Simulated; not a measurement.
# ThTe (zincblende): other levels of theory at one geometry

One table from this session's results is given with a row withheld; the runs are named, their logs left out.

Computed with an electronic-structure code (DFT at several levels, plane waves, PAW, unless a step's input says otherwise).

1 further run of the same task is left out (it didn't finish).

## Starting point

Symmetry: F-43m, No. 216, cubic system. Conventional cell: a = 7.076 Å, b = 7.076 Å, c = 7.076 Å, α = 90.00°, β = 90.00°, γ = 90.00°. Th (site symmetry -43m) has 4 Te at 3.06 Å as nearest neighbours. Around Te (site symmetry -43m) lie 4 Th at 3.06 Å.

Structure file:

```cif
data_structure
_symmetry_space_group_name_H-M 'P 1'
_symmetry_Int_Tables_number 1
_cell_length_a 5.0038
_cell_length_b 5.0038
_cell_length_c 5.0038
_cell_angle_alpha 60.000
_cell_angle_beta 60.000
_cell_angle_gamma 60.000
_cell_volume 88.59
loop_
_atom_site_label
_atom_site_type_symbol
_atom_site_fract_x
_atom_site_fract_y
_atom_site_fract_z
_atom_site_occupancy
Th1 Th 0.00000 0.00000 0.00000 1
Te1 Te 0.25000 0.25000 0.25000 1
```

This cell comes from an earlier session at PBE: 44.295 Å³/atom at 0.00 GPa, on a 8×8×8 mesh, a metal on this mesh.

Levels to run: PBE+SOC; r²SCAN; PBEsol; LDA. Hardware: 2 threads of Intel Xeon 6975P-C (Granite Rapids), shared host.

The first run:

input.yaml

```yaml
crystal:
  lattice:
    - [0.0, 3.5382096368, 3.5382096368]
    - [3.5382096368, 0.0, 3.5382096368]
    - [3.5382096368, 3.5382096368, 0.0]
  atoms:
    - { symbol: Th, position: [0.0, 0.0, 0.0] }
    - { symbol: Te, position: [0.25, 0.25, 0.25] }
basis:
  ecutwfc: 420
  ecutrho_ratio: 4
kpoints:
  mp_grid: { grid: [8, 8, 8] }
hamiltonian:
  xc: pbe
scf:
  occupations: { method: gaussian, width: 0.05 }
output:
  forces: true
  stress: true
  eigenvalues: true
  populations: true
  hubbard: { sites: [{ species: Th, l: f }] }
  dos: { projected: true, de: 0.02 }
  write_density: true
  write_potential: true
  elf: true
  volumetric_format: npy
magnetization:
  noncollinear: true
  spin_orbit: true
```

Run with:

```bash
$ dft run input.yaml --threads 2 --pin off --max-ram 3072MiB --backend cpu --events-out ev --progress --plain --runs-dir out
```

Among the steps run: PBE+SOC; r²SCAN; PBEsol; LDA.

One of the session's tables, all rows but one given; the rest of the session is left out.

| level | pressure (GPa) |
| --- | --- |
| PBE | 0.0 |
| LDA | -2.7 |
| PBEsol | ? |
| PBE+SOC | 0.0 |
| r²SCAN | -0.2 |

Estimate the missing values for PBEsol.

As computed: pressure (GPa): -1.8. In the column «pressure (GPa)» it lies between LDA (-2.7) and r²SCAN (-0.2).

The pressure runs from -2.7 GPa (LDA) to 0.0 GPa (PBE+SOC); a negative pressure means that level wants a smaller cell, a positive one a larger cell. Total energies of different levels have different zeros and can't be compared.

Wall-clock times with 2 atoms in the input: LDA single point, 1.7 s; PBEsol single point, 1.9 s; r2SCAN single point, 4.7 s; PBE single point with spin-orbit coupling, 11 s; PBE single point, 11 s. They ran on 2 threads of Intel Xeon 6975P-C (Granite Rapids). Each time covers all that its run computed. The machines were shared, so the times are rough. The program was a development build.
